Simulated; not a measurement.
Level of theory: DFT PBE, scalar-relativistic, plane waves, PAW. Settings: cutoff 420 eV, Γ-centred meshes spaced at most about 0.3 Å⁻¹, and about 0.25 Å⁻¹ or finer for metals (2π included), Gaussian smearing. No spin polarisation.

Temperature and zero-point effects are left out.

Compare these two cells of Tl₂B₆Te, each relaxed at this level.

1. Space group I4mm (No. 107), tetragonal, a = 4.952 Å, c = 12.434 Å. Around Tl lie 4 B at 3.06–3.15 Å and 4 Tl at 3.50 Å; B on a site of symmetry m has 4 B at 1.71–1.73 Å and 1 Te at 2.32 Å; around B on a site of symmetry 4mm lie 4 B at 1.73 Å, 1 B at 2.47 Å and 4 Tl at 3.15 Å; around B on a second site of symmetry 4mm lie 4 B at 1.73 Å, 1 B at 2.47 Å and 4 Tl at 3.06 Å; Te has 4 B at 2.32 Å.

2. Space group Fm-3m (No. 225), cubic, a = 8.305 Å. Tl is surrounded by 12 B at 3.06 Å; B has 4 B at 1.74 Å, 1 B at 2.46 Å, 1 Te at 2.92 Å and 4 Tl at 3.06 Å; Te is surrounded by 6 B at 2.92 Å and 8 Tl at 3.60 Å.

Question: Which form is favoured at zero pressure, and by what margin per atom?

Answer: Cell 1 is lower, by 244 meV/atom. Cell 1 has space group I4mm (No. 107), 16.9 Å³/atom and no gap on its mesh; cell 2 has space group Fm-3m (No. 225), 15.9 Å³/atom and no gap. The shortest distance is 1.71 Å (B–B) in cell 1 and 1.74 Å (B–B) in cell 2. Cell 1 and cell 2 both hold B–B units of three or more atoms. The lower one is the more open, so pressure narrows the difference. Even the lower one lies +0.64 eV/atom against the reference forms of the elements (uncorrected), so neither is stable at this level. Origin: cell 1, invented, then shaken at random and relaxed again; cell 2, invented. Shaken at random and relaxed again, cell 2 falls into cell 1, 244 meV/atom lower, so it is a saddle point or a shallow minimum.

These runs have no spin–orbit coupling, which can matter for Te and Tl. Cells without such a test can be saddle points.
